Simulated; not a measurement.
## KSb, a known structure type with other elements, at an estimated volume

```yaml
crystal:
  lattice:
    - [0.00000, 3.33580, 3.33580]
    - [3.33580, 0.00000, 3.33580]
    - [3.33580, 3.33580, 0.00000]
  atoms:
    - { symbol: Sb, position: [0.00000, 0.00000, 0.00000] }
    - { symbol: K, position: [0.50000, 0.50000, 0.50000] }
```

Method: PBEsol, no spin polarisation; PAW, plane waves to 420 eV, 9×9×9 Γ-centred mesh, gaussian occupations (width 0.2371 eV), atoms fixed.

(1) Which element gives electrons and which takes them?

(2) Is it stable against the elements?

(3) What happens at the Fermi level?

(4) What do density and ELF say about some of the short contacts?

(5) Is the cell too large or too small?

Origin: a known structure type with other elements, at an estimated volume, so it need not be a known compound. Caveats: many states at the Fermi level without spin polarisation, so a magnetic state may lie lower; the Fermi level lies in a narrow band between gaps, which spin or distortion may split; wide smearing.

Answers

(1) Bader charges in e: K +0.66, Sb -0.66. In the mean K gives up most and Sb takes most.

(2) 0.47 eV an atom against the elements' usual phases (free molecules for gases, crystals otherwise, with no correction for O₂ or N₂), so at this geometry it isn't bound against them. Relaxing would lower it.

(3) It is a metal, with about 4.8 states/eV a cell as the mean within 0.25 eV of the Fermi level, mostly Sb p (96 %).

(4) Sb–K at 3.34 Å: least valence density 0.09 e/Å³ and ELF 0.07 there. Both are smooth PAW fields, read partly inside the augmentation spheres.

(5) The pressure is 2.1 GPa (compression positive), so with the atoms held at these fractions the cell would first expand.

Cost: the run behind this (2 atoms in its input) took 11 s (wall time) on one thread (processor not recorded). The program was a development build.
